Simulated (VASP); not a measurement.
Runs of VASP 6.6.1 on Al. It takes space group Fd-3m (No. 227, cubic). Conventional cell: a = 6.047 Å, b = 6.047 Å, c = 6.047 Å, α = 90.00°, β = 90.00°, γ = 90.00°. Al (site symmetry -43m) has 4 Al at 2.62 Å as nearest neighbours. This isn't the form of Al at room conditions, which is fcc.

| task | cell | cutoff (eV) | gap on the mesh (eV) | pressure (GPa) |
| --- | --- | --- | --- | --- |
| relaxation of cell and atoms | relaxed from: cell and atoms relaxed from a first guess | 600 | none | 0.0 |
| electric field gradients | volume scaled by 0.98, PAW files | 520 | none | 0.8 |
| electric field gradients | volume scaled by 1.04, crystal datasets | 520 | none | (a) |
| single point | as given | 520 | none | 0.0 |
| single point | cell and atoms relaxed from a first guess | 520 | none | 0.0 |

Alike in all rows: level PBE; potentials or basis VASP PAW PBE potentials, release 64 (Al); no spin polarisation; k mesh 9 × 9 × 9; smearing fermi-dirac 0.08 eV.

Problem. Fill in the values left out.

Solution. (a) -1.4.

A gap of «none» marks a metal or a gap under the smearing width.

Timing: 5 timed runs behind this (inputs of 2 atoms) needed 7.9 to 21 s of wall time each (median 9.7 s), on one MPI rank of Intel Xeon Platinum 8375C (Ice Lake). Of these: PBE single point (2 runs), 7.9 to 8.4 s each; PBE cell relaxation, 21 s. This isn't a like-for-like benchmark. The hosts were shared with other jobs.
